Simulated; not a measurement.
GaBAs₂ as one 4-atom ordering (R3m) on the zincblende lattice, relaxed with r2SCAN: 3 runs, each a calculation of independent-particle optics. The symmetry is R3m (No. 160, trigonal); conventional cell a = 3.695 Å, c = 18.390 Å, 18.12 Å³ an atom. B is surrounded by 4 As at 2.07–2.23 Å; Ga is surrounded by 4 As at 2.35–2.44 Å; As is surrounded by 3 B at 2.23 Å and 1 Ga at 2.44 Å; As is surrounded by 1 B at 2.07 Å and 3 Ga at 2.35 Å. These are computed values for a spin-unpolarised cell that may be hypothetical; none is a measurement.

```yaml
crystal:
  lattice:
    - [1.84754, 1.06668, 6.12991]
    - [-1.84754, 1.06668, 6.12991]
    - [0.00000, -2.13336, 6.12991]
  atoms:
    - { symbol: B, position: [0.99812, 0.99812, 0.99812] }
    - { symbol: Ga, position: [0.49930, 0.49930, 0.49930] }
    - { symbol: As, position: [0.36688, 0.36688, 0.36688] }
    - { symbol: As, position: [0.88570, 0.88570, 0.88570] }
```

On meshes this coarse, single peaks can be features of the mesh. No local fields, no excitons; the zone sum runs over the cells of the mesh, and ε∞ includes the bands left out of the spectrum. Up to four peaks are listed, those above 15 % of the tallest and inside the complete range; the four can differ from row to row.

```
functional  k mesh  broadening (eV)    scissors (eV)  range (eV)  direct gap on the mesh before scissors (eV)  ε∞ xx  ε∞ yy  ε∞ zz  complete up to (eV)  tallest peaks of mean ε₂ (eV)
       PBE   6×6×6              0.1             0.00        0–12                                         0.35  13.47  13.47  12.86                 12.0                 4.50 4.65 5.60
    r2SCAN   6×6×6              0.1             0.00        0–12                                         0.61  11.40  11.40  11.25                 12.0                 4.90 5.05 6.00
       PBE   6×6×6              0.1  0.77 (to HSE06)        0–12                                         0.35  11.13  11.13  10.98                 12.0                 5.25 5.40 6.35
```

Spin-orbit coupling is left out.

Timing: 3 timed runs behind this (inputs of 4 atoms) took 54 to 84 s of wall time each, on 4 threads of Arm Neoverse V1. Launch command: `dft run input.yaml --threads 4 --pin off --max-ram 3686MiB --backend cpu --events-out ev --progress --plain --runs-dir out`. The hosts were shared, and the program was a development build.
